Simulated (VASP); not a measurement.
# MoS₂: layer in an electric field

MoS₂, sheet, 3 atoms in the cell. SCAN; PAW potentials Mo_sv, S (PBE set).

Crystal: single layer, 2H (trigonal prismatic); Vacuum (Å): 14; k-point spacing in the plane (1/Å): 0.16; In-plane mesh in multiples of three: yes; Starting cell: layer relaxed first with the same functional; Layers: 1; Field step (eV/Å): 0.01.

## Input

INCAR.step1:
```
PREC = Accurate
ENCUT = 470
EDIFF = 1E-8
ISMEAR = 0
SIGMA = 0.02
LREAL = False
LASPH = True
ALGO = Normal
NELM = 150
LWAVE = False
LCHARG = False
METAGGA = SCAN
LMIXTAU = True
KPAR = 4
LDIPOL = True
IDIPOL = 3
DIPOL = 0.5 0.5 0.5
AMIN = 0.01
EFIELD = -0.01
```

INCAR.step2, as INCAR.step1 but for:
```
- EFIELD = -0.01
```

INCAR.step3 changes the same tag again: EFIELD = 0.01.

KPOINTS:
```
Automatic mesh
0
Gamma
  15 15 1
  0 0 0
```

POSCAR:
```
MoS2
1.0
    3.1739772104      0.0000000000      0.0000000000
   -1.5869886052      2.7487448952      0.0000000000
    0.0000000000      0.0000000000     17.1036009985
Mo S
1 2
Direct
    0.0000000000      1.0000000000      0.5000000000
    0.3333333334      0.6666666666      0.5907294610
    0.3333333334      0.6666666666      0.4092705390
```

Commands (each step's output is kept before the next begins):
```
cat potpaw_PBE.64/Mo_sv/POTCAR potpaw_PBE.64/S/POTCAR > POTCAR
cp INCAR.step1 INCAR
mpirun -np 4 vasp_std > vasp.out
rm WAVECAR CHG
cp INCAR.step2 INCAR
mpirun -np 4 vasp_std > vasp.out
rm WAVECAR CHG
cp INCAR.step3 INCAR
mpirun -np 4 vasp_std > vasp.out
```

## Result

- Polarisability along the normal (Å³ per cell): 3.49
- 4 pi alpha over area (Å): 5.03

Field series:

| EFIELD (eV/Å) | dipole along z (e Å, as printed) | gap on the mesh (eV) |
|---|---|---|
| -0.010 | -0.0024 | 1.748 |
| 0.000 | -0.0000 | 1.748 |
| 0.010 | 0.0024 | 1.748 |

Limits: The ions are held, so this is the electronic part of the response.

VASP 6.6.1 took 475 s on 4 cores (Intel Xeon 6975P-C (Granite Rapids)), a shared host.
